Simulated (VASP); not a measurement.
# SnSe: surface energy

SnSe, slab, 12 atoms in the cell. PBEsol; PAW potentials Sn_d, Se (PBE set).

Crystal: SnSe, Fm-3m; Vacuum (Å): 12; k-point spacing in the plane (1/Å): 0.35; Face: (1 0 0); Atomic planes: 6; Free planes on each face: all; Starting cell: bulk cell relaxed first with the same functional.

## Input

INCAR.step1:
```
PREC = Accurate ; ENCUT = 360
EDIFF = 1E-7 ; ISMEAR = 0
SIGMA = 0.05 ; LREAL = F
LASPH = T ; ALGO = Normal
NELM = 120 ; LWAVE = F
LCHARG = F ; GGA = PS
KPAR = 4
```

INCAR.step3, as INCAR.step1 but for:
```
+ LVHAR = T
+ LVACPOTAV = T
+ LDIPOL = T
+ IDIPOL = 3
+ DIPOL = 0.5 0.5 0.5
+ IBRION = 2
+ NSW = 80
+ EDIFFG = -0.005
+ ISIF = 2
```

KPOINTS.step1:
```
Automatic mesh
0
Gamma
  5 5 18
  0 0 0
```

KPOINTS.step2:
```
Automatic mesh
0
Gamma
  5 5 1
  0 0 0
```

POSCAR.step1:
```
SnSe
1.0
    4.2033406366      0.0000000000      0.0000000000
    0.0000000000      4.2033406366      0.0000000000
    2.1016703183      2.1016703183      2.9722106678
Sn Se
1 1
Direct
    0.0000000000      0.0000000000      0.0000000000
    0.5000000000      0.5000000000      0.0000000000
```

POSCAR.step2:
```
SnSe
1.0
    4.2033406366      0.0000000000      0.0000000000
    0.0000000000      4.2033406366      0.0000000000
    0.0000000000      0.0000000000     26.8610533367
Sn Se
6 6
Direct
    0.2500000000      0.2500000000      0.2233717317
    0.7500000000      0.7500000000      0.3340230391
    0.2500000000      0.2500000000      0.4446743464
    0.7500000000      0.7500000000      0.5553256536
    0.2500000001      0.2500000001      0.6659769609
    0.7500000001      0.7500000001      0.7766282683
    0.7500000000      0.7500000000      0.2233717317
    0.2500000000      0.2500000000      0.3340230391
    0.7500000000      0.7500000000      0.4446743464
    0.2500000000      0.2500000000      0.5553256536
    0.7500000001      0.7500000001      0.6659769609
    0.2500000001      0.2500000001      0.7766282683
```

Commands (each step's output is kept before the next begins):
```
cat potpaw_PBE.64/Sn_d/POTCAR potpaw_PBE.64/Se/POTCAR > POTCAR
cp INCAR.step1 INCAR
cp KPOINTS.step1 KPOINTS
cp POSCAR.step1 POSCAR
mpirun -np 4 vasp_std > vasp.out
rm WAVECAR CHG
cp KPOINTS.step2 KPOINTS
cp POSCAR.step2 POSCAR
mpirun -np 4 vasp_std > vasp.out
rm WAVECAR CHG
cp INCAR.step3 INCAR
mpirun -np 4 vasp_std > vasp.out
```

## Result

- Surface energy (J/m²): 0.25
- Surface energy, atoms not relaxed (J/m²): 0.31

Ionisation potential: 4.20 eV on both faces.

Electron affinity: 3.68 eV on both faces.

Spacings from the top against the bulk: -5.7 %, +4.7 %, -2.7 %.

Limits: The face is cut as in the bulk; no reconstruction is tried; band edges are those on the mesh, and even and odd meshes hold different points.

VASP 6.6.1 took 690 s on 4 cores (Intel Xeon 6975P-C (Granite Rapids)), a shared host.
